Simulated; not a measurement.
All numbers below come from DFT PBE, scalar-relativistic, plane waves, PAW. All cells share a 420 eV cutoff and Γ-centred k meshes spaced about 0.3 Å⁻¹ or finer (0.25 for metals, 2π included). No spin polarisation.

All energies are static (0 K, no zero-point motion).

Two relaxed structures of MgCd3Se3:

A.

```yaml
crystal:
  lattice:
    - [4.15110, 0.00000, 0.00000]
    - [0.00000, 4.15769, 0.00000]
    - [0.00000, 0.00000, 11.38292]
  atoms:
    - { symbol: Mg, position: [0.50000, 0.50000, 0.28628] }
    - { symbol: Cd, position: [0.00000, 0.00000, 0.56644] }
    - { symbol: Cd, position: [0.00000, 0.00000, 0.99695] }
    - { symbol: Cd, position: [0.50000, 0.50000, 0.86568] }
    - { symbol: Se, position: [0.00000, 0.50000, 0.42039] }
    - { symbol: Se, position: [0.50000, 0.00000, 0.15158] }
    - { symbol: Se, position: [0.50000, 0.00000, 0.71266] }
```

B.

```yaml
crystal:
  lattice:
    - [4.03070, 2.32713, 3.27282]
    - [-4.03070, 2.32713, 3.27282]
    - [0.00000, -4.65426, 3.27282]
  atoms:
    - { symbol: Mg, position: [0.99638, 0.99638, 0.99638] }
    - { symbol: Cd, position: [0.61706, 0.61706, 0.25679] }
    - { symbol: Cd, position: [0.61706, 0.25679, 0.61706] }
    - { symbol: Cd, position: [0.25679, 0.61706, 0.61706] }
    - { symbol: Se, position: [0.44298, 0.93462, 0.93462] }
    - { symbol: Se, position: [0.93462, 0.93462, 0.44298] }
    - { symbol: Se, position: [0.93462, 0.44298, 0.93462] }
```

**Question.** Which form is favoured at zero pressure, and by what margin per atom?

**Answer.** They are level within the accuracy (2 meV/atom apart, with A the lower in these runs). A has space group Pmm2 (No. 25), 28.1 Å³/atom and no gap on its mesh; B has space group R3m (No. 160), 26.3 Å³/atom and a gap of 1.09 eV. Counting Se atoms around Cd and Mg (those within 1.25 times the shortest such distance or 1.15 times the sum of covalent radii, 1.27 where that leaves under three; a plus sign parts nearer from farther groups; a slash parts the counts of unlike sites), A has Mg 4, Cd 2/4 and B has Mg 3+3, Cd 3. Both come from trial cells of a structure search, whose lowest cell (P3m1, 27.1 Å³/atom) lies 49 meV/atom below the lower of the two.

Kohn–Sham gaps at this level usually fall short of measured ones. The zero gap of Pmm2 may come from the functional, which often closes small gaps, or the cell may be a true semimetal. With atoms moved at random, B came back. A had no clear such test and can be a saddle point. Some types were kept out of the candidates beforehand, so the set may lack a known form.

Cost: 3 of the runs behind this (PBE cell relaxation; inputs of 7 atoms) took 4.4 to 6.7 min of wall time each, on one thread of Intel Xeon Platinum 8259CL (Skylake/Cascade Lake). Launch command: `dft run input.yaml --threads 1 --pin off --max-ram 2560MiB --backend cpu --events-out ev --progress --plain --runs-dir out`. The hosts were shared, so the times are rough. The program was a development build.
